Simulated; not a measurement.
A plane-wave run on LaCo5

The input, for the program (plane waves, PAW):

```yaml
crystal:
  lattice:
    - [2.554248, 4.237486, 0.010603]
    - [-2.631678, 4.282191, -0.020463]
    - [0.048281, -0.008847, 7.878495]
  atoms:
    - { symbol: Co, position: [0.333149, 0.343898, 0.985023] }
    - { symbol: Co, position: [0.335021, 0.335479, 0.513531] }
    - { symbol: Co, position: [0.671089, 0.714927, 0.964347] }
    - { symbol: Co, position: [0.665703, 0.687746, 0.497189] }
    - { symbol: La, position: [0.005409, 0.963285, 0.996044] }
    - { symbol: La, position: [0.984196, 0.98891, 0.480942] }
    - { symbol: Co, position: [0.490662, 0.504788, 0.265241] }
    - { symbol: Co, position: [0.490651, 0.500844, 0.749812] }
    - { symbol: Co, position: [0.518857, 0.988234, 0.251552] }
    - { symbol: Co, position: [0.494806, 0.027487, 0.739377] }
    - { symbol: Co, position: [0.029606, 0.509602, 0.250383] }
    - { symbol: Co, position: [0.073889, 0.464, 0.74296] }
kpoints:
  mp_grid: { grid: [4, 4, 3], shift: [0.5, 0.0, 0.0] }
magnetization:
  spin_polarized: false
scf:
  occupations: { method: fermi_dirac }
  lower_state_search: "off"
  max_iter: 200
hamiltonian:
  pseudopotentials: { kind: paw }
  xc: pbe
basis:
  ecutwfc: 420
  fft_grid_basis: typed
output:
  forces: true
  stress: true
  eigenvalues: true
  populations: true
  elf: true
  write_potential: true
  volumetric_format: npy
  dos:
    e_range: [-12, 8]
    de: 0.05
    projected: { site_lists: { Co: [Co], La: [La] } }
checkpoint:
  read: saved_state
```

The run starts from an earlier solution of this cell. 

Excerpt of what it printed:

```
La: projections on atomic orbitals take those of the free atom [Kr 4d10] 4f0 5s2 5p6 5d1 6s2, of charge +0.00 (hamiltonian.pseudopotentials.projection_atoms); the dataset's partial waves leave at most 1.9e-5 of an orbital's norm unspanned inside its sphere
Pseudopotentials: kind: paw
Pseudopotential: Co, paw, valence charge 17, recommended cutoff 420 eV (normal), Co.paw
Pseudopotential: La, paw, valence charge 11, recommended cutoff 420 eV (normal), La.paw
Functional definition: PBE
  exchange = pbe_x(kappa = kappa, mu = beta*pi^2/3)
  correlation = pbe_c(beta = beta)
Crystal: 12 atoms, lattice volume = 174.025 Å³
Basis set: ecut = 420 eV, 3427 PW (Γ), exchange–correlation on 72×72×108 points (8 copies of the dense FFT grid, shifted against one another)
Bands: 116, of which v1, the nominal top of the filled ones, is band 96 counted from 1 (95 counted from 0)
Symmetry: 1 space group operations
Space group: P1 (ITA 1), of the structure as read, at distance tolerance 5.6e-5 Å
k-points: 24 of 48 (time reversal used)
Initial density: read from a saved state, or passed on in memory by an earlier SCF of this step, an earlier step, the calling program or the single point that the run made first
Functional: x = pbe(κ = 0.804, μ = 0.2195), c = pbe(β = 0.0667)
SCF iter   1: F=—  Δρ=8.90e-3  dr2=1.32e-1
SCF iter   2: F=—  Δρ=3.93e-3  dr2=2.97e-2
SCF iter   3: F=—  Δρ=4.79e-4  dr2=7.00e-4
SCF iter   4: F=—  Δρ=2.44e-4  dr2=8.51e-5
SCF iter   5: F=—  Δρ=8.79e-5  dr2=1.05e-5
SCF iter   6: F=—  Δρ=4.25e-5  dr2=3.38e-6
SCF iter   7: F=—  Δρ=2.65e-5  dr2=1.20e-6
SCF iter   8: F=—  Δρ=1.12e-5  dr2=2.19e-7
SCF iter   9: F=-63759.0170 eV  Δρ=6.81e-6  dr2=7.06e-8
Free energy (F): -63759.0170 eV
Harris-Foulkes:  -63759.0170 eV  (|F-HF|=5.74e-8)
Internal energy: -63758.1449 eV  (E = F + TS)
E sigma→0 (E₀):  -63758.5809 eV
Entropy (-TS):   -0.8721 eV (-72.677 meV/atom)
Fermi energy:    15.9176 eV
--- Forces (eV/Å), atoms counted from 1 ---
  atom   1  Co     0.7471    -0.3646     1.9110
  atom   2  Co     0.2568     0.2120    -2.8640
  atom   3  Co     0.5203    -0.9608     1.0331
  atom   4  Co     0.3851    -0.5462     0.4557
  atom   5  La    -0.8252     1.7497     0.0979
  atom   6  La    -0.0812     1.3549     0.5683
  atom   7  Co     0.4056     0.4800    -0.8612
  atom   8  Co     0.7167     2.3947    -0.3477
  atom   9  Co    -0.3241    -0.1319    -0.4980
  atom  10  Co     1.2877    -0.7808     0.1757
  atom  11  Co    -0.1631    -1.0804    -0.1894
  atom  12  Co    -2.9256    -2.3267     0.5186
--- Stress (GPa, compression-positive) ---
       -1.8752       2.1073      -0.4487
        2.1073       3.2227      -0.2597
       -0.4487      -0.2597       0.9735
  P = ⅓ Tr σ = 0.7737 GPa (7.737 kbar)
--- Löwdin populations: 12 sites ---
  site symbol       q [e]
     0     Co     16.7168
     1     Co     16.7066
     2     Co     16.7113
     3     Co     16.7107
     4     La     11.4798
     5     La     11.4915
     6     Co     16.7584
     7     Co     16.7587
     8     Co     16.7501
     9     Co     16.7513
    10     Co     16.7523
    11     Co     16.7393
  spilling = 0.0087 (of n_electrons = 192.0000)
```

Origin: a strained cell with displaced atoms, so it need not be a known compound. Caveats: no spin polarisation, so a magnetic state may lie lower; the k mesh is coarse if the cell is a metal; atoms or cell far from equilibrium; f levels without a U or exact exchange are poorly placed.

The run behind this (12 atoms in its input) took 64 s of wall time on 2 threads (processor not recorded). The program was a development build.
